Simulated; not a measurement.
**Single run: CoH4I2O2**

Run with:

```bash
dft run input.yaml --threads 1 --pin off --max-ram 2560MiB --backend cpu --events-out ev --progress --plain --runs-dir out
```

input.yaml:

```yaml
crystal:
  lattice:
    - [3.96928553, 4.66423367, 0.0]
    - [3.96928553, -4.66423367, 0.0]
    - [0.51340208, 0.0, -3.85800871]
  atoms:
    - { symbol: Co, position: [0.0, 0.0, 0.0] }
    - { symbol: I, position: [0.2373, 0.2373, 0.4418] }
    - { symbol: I, position: [0.7627, 0.7627, 0.5582] }
    - { symbol: O, position: [0.2378, 0.7622, 0.0] }
    - { symbol: O, position: [0.7622, 0.2378, 0.0] }
    - { symbol: H, position: [0.376155, 0.759709, 0.818848] }
    - { symbol: H, position: [0.240291, 0.623845, 0.181152] }
    - { symbol: H, position: [0.623845, 0.240291, 0.181152] }
    - { symbol: H, position: [0.759709, 0.376155, 0.818848] }
  symmetry: { tolerance: 0.0003 }
kpoints:
  mp_grid: { grid: [3, 3, 5], shift: [0, 0, 0] }
magnetization:
  spin_polarized: false
scf:
  occupations: { method: fermi_dirac }
  max_iter: 5
hamiltonian:
  pseudopotentials: { kind: paw }
  xc: lda
basis:
  ecutwfc: 420
output:
  forces: true
  stress: true
  eigenvalues: true
```

Origin of the cell: a known structure type with other elements, at an estimated volume, so it need not be a known compound.

The smearing width isn't typed, so it takes its default of 0.1 eV.

Output (shortened):

```
SCF iter   1: F=—  HF=-20946.938598 eV  Δρ=9.13e-3  dr2=5.88e-2  defer=34
SCF iter   2: F=—  HF=-20946.931520 eV  Δρ=6.41e-3  dr2=2.65e-2  defer=45
SCF iter   3: F=—  HF=-20946.924336 eV  Δρ=5.11e-3  dr2=1.38e-2
SCF iter   4: F=—  HF=-20946.921958 eV  Δρ=2.32e-3  dr2=4.76e-3
SCF iter   5: F=—  HF=-20946.921317 eV  Δρ=1.18e-3  dr2=1.57e-3
Error: did not converge after 5 iterations: dr2 = 1.57e-3 (threshold 1.00e-7), under the density mixer `msr1`, which `scf.mixing.algorithm: auto` chose by the deck's other keys (type `scf.mixing.algorithm: msr1` to keep it); […]
```

Task: Why did it fail?

Result: It holds too few SCF iterations: `scf.max_iter` typed as 5. The run did not converge.

Time: 2.1 s on 1 thread of AMD EPYC 9R45 (Zen 5), with other jobs on the host, peak memory 0.44 GiB, from the program's own first density.
